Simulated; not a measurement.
# Relaxing PtCl2 in the fluorite type

First guess:

```yaml
crystal:
  lattice:
    - [0.00000, 2.61619, 2.61619]
    - [2.61619, 0.00000, 2.61619]
    - [2.61619, 2.61619, 0.00000]
  atoms:
    - { symbol: Pt, position: [0.00000, 0.00000, 0.00000] }
    - { symbol: Cl, position: [0.25000, 0.25000, 0.25000] }
    - { symbol: Cl, position: [0.75000, 0.75000, 0.75000] }
```

Method: DFT, PBE, PAW with the program's default frozen-core files, scalar-relativistic.

Cell and atoms relax within the symmetry of the start on a 13×13×13 k mesh with 0.05 eV Fermi–Dirac smearing.

The start is built from a prototype, known or not as a phase of this compound; the cutoff is 420 eV.

Spin–orbit coupling is left out, though it moves levels of the heavy atoms by tenths of an eV or more.

**Question.** What is the pressure of the first guess?

**Answer.** 141.7 GPa.

**Question.** What does it relax to?

**Answer.** a = 6.274 Å, b = 6.274 Å, c = 6.274 Å, α = 90.00°, β = 90.00°, γ = 90.00° (conventional cell), 20.58 Å³ per atom:
```
CELL_PARAMETERS angstrom
0.00000 3.13711 3.13711
3.13711 0.00000 3.13711
3.13711 3.13711 0.00000
ATOMIC_POSITIONS crystal
Pt 0.00000 0.00000 0.00000
Cl 0.25000 0.25000 0.25000
Cl 0.75000 0.75000 0.75000
```

**Question.** How much energy does the relaxation release?

**Answer.** 2278 meV/atom.

Time and hardware: the run behind this (3 atoms in its input) took 60 s of wall time on one thread of AMD EPYC 7R43 (Zen 3). Command: `dft run input.yaml --threads 1 --pin off --max-ram 3072MiB --backend cpu --events-out ev --progress --plain --runs-dir out`. The host was shared, so the time is rough. The program was a development build.
